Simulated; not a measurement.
This is a single-point calculation with a plane-wave code on BAs built on the zincblende prototype; the level of theory is PBE. The cell was relaxed with r2SCAN and then strained (uniaxial -1.05 % along [111], other directions held), with the atoms relaxed again with r2SCAN; k points keep the names of the unstrained zone.

Input (YAML):
```yaml
crystal:
  lattice:
    - [-0.0167430732, 2.3751245305, 2.3751245305]
    - [2.3751245305, -0.0167430732, 2.3751245305]
    - [2.3751245305, 2.3751245305, -0.0167430732]
  atoms:
    - { symbol: B, position: [-0.0003080618, -0.0003080618, -0.0003080618] }
    - { symbol: As, position: [0.2503080618, 0.2503080618, 0.2503080618] }
kpoints:
  mp_grid: { grid: [10, 10, 10] }
  band_path:
    path:
      - [0.0, 0.0, 0.0]
      - [-0.5, -0.5, 0.0]
      - [-0.375, -0.375, 0.25]
      - [-0.375, 0.0, 0.375]
      - [0.0, 0.0, 0.5]
      - [-0.5, -0.25, 0.25]
      - [0.0, 0.4, 0.4]
    npoints: 1
hamiltonian:
  xc: pbe
scf:
  occupations: { method: fermi_dirac, width: 0.02 }
  n_extra_bands: 4
output:
  forces: true
  stress: true
  eigenvalues: true
```

Q: Predict the output.

A: The log, with set-up remarks and timings taken out:
```
Pseudopotential: B, paw, valence charge 3, recommended cutoff 420 eV (normal)
Pseudopotential: As, paw, valence charge 15, recommended cutoff 420 eV (normal)
Functional definition: PBE
Crystal: 2 atoms, lattice volume = 27.081 Å³
Basis set: ecut = 420 eV, 531 PW (Γ)
Bands: 13, of which v1, the nominal top of the filled ones, is band 9 counted from 1 (8 counted from 0)
Symmetry: 6 space group operations
Space group: R3m (ITA 160)
k-points: 116 of 1000 (time reversal used)
SCF 1 converged in 6 iterations: F = -5012.094888 eV  dr2 = 5.27e-9
SCF converged after 6 iterations
Free energy (F): -5012.094888 eV
Fermi energy:    11.822949 eV
--- Per-component energies (eV) ---
  E_band       = -208.756415
  E_kinetic    = 152.359063
  E_local      = -1688.398211
  E_nonlocal   = -657.780063
  E_hartree    = 937.959894
  E_xc         = -111.534065
  E_vxc        = -117.798487
  E_paw        = -1915.301139
  E_vpaw       = 226.944372
  E_ewald      = -1729.400373
--- Forces (eV/Å), atoms counted from 1 ---
  atom   1  B     -0.00564    -0.00564    -0.00564
  atom   2  As      0.00564      0.00564      0.00564
--- Stress (GPa, compression-positive) ---
        3.695049       1.087280       1.087280
        1.087280       3.695049       1.087280
        1.087280       1.087280       3.695049
  P = ⅓ Tr σ = 3.6950 GPa (36.950 kbar)
```
Iteration counts and the last digits belong to this one run.

Levels at the listed points, from bands.tsv (eV from the Fermi energy, bands near the gap, counted from 0):
```tsv
# k_distance	band_4	band_5	band_6	band_7	band_8	band_9	band_10	band_11	band_12
# fermi_ev = 11.822949
# [0, 0, 0] at k_distance = 0.000000
# [-0.5, -0.5, 0] at k_distance = 1.318110
# [-0.375, -0.375, 0.25] at k_distance = 1.785774
# [-0.375, 0, 0.375] at k_distance = 2.591998
# [0, 0, 0.5] at k_distance = 3.398222
# [-0.5, -0.25, 0.25] at k_distance = 4.333551
# [0, 0.4, 0.4] at k_distance = 5.712370
# levels_relative_to = fermi_ev
0.000	-36.392	-16.057	-0.623	-0.623	-0.542	2.639	2.639	2.786	4.176
1.318	-36.386	-11.842	-9.150	-4.751	-4.642	0.766	0.917	10.829	10.875
1.786	-36.389	-11.864	-8.765	-6.567	-4.148	1.382	5.080	8.673	9.184
2.592	-36.388	-11.904	-8.762	-6.592	-4.051	1.519	4.867	8.654	9.286
3.398	-36.389	-13.189	-9.423	-2.417	-2.387	2.176	4.184	4.270	8.324
4.334	-36.389	-11.680	-8.676	-6.115	-5.819	4.663	5.379	6.219	6.520
5.712	-36.387	-12.786	-7.934	-4.523	-4.416	0.578	1.668	9.858	9.886
```
In order the rows are Γ, X, U, K, L, W, Γ–X (0.80).

With PBE the valence top lies at Γ and the conduction bottom at Γ–X (0.80 of the way from Γ), 1.12 eV higher; the smallest vertical gap, at Γ, is 3.18 eV. (Strain can split the valleys, and only one was followed off the mesh: the true gap may be a little smaller.) The gap is the least over the mesh and the extra points. With the atoms held, the mean pressure is +3.70 GPa (compression positive).

Spin-unpolarised throughout; all numbers are computed.

Spin-orbit coupling is left out.

The PBE single point behind this (2 atoms in its input) took 1.5 s of wall time on 4 threads (processor not recorded). The program was a development build.
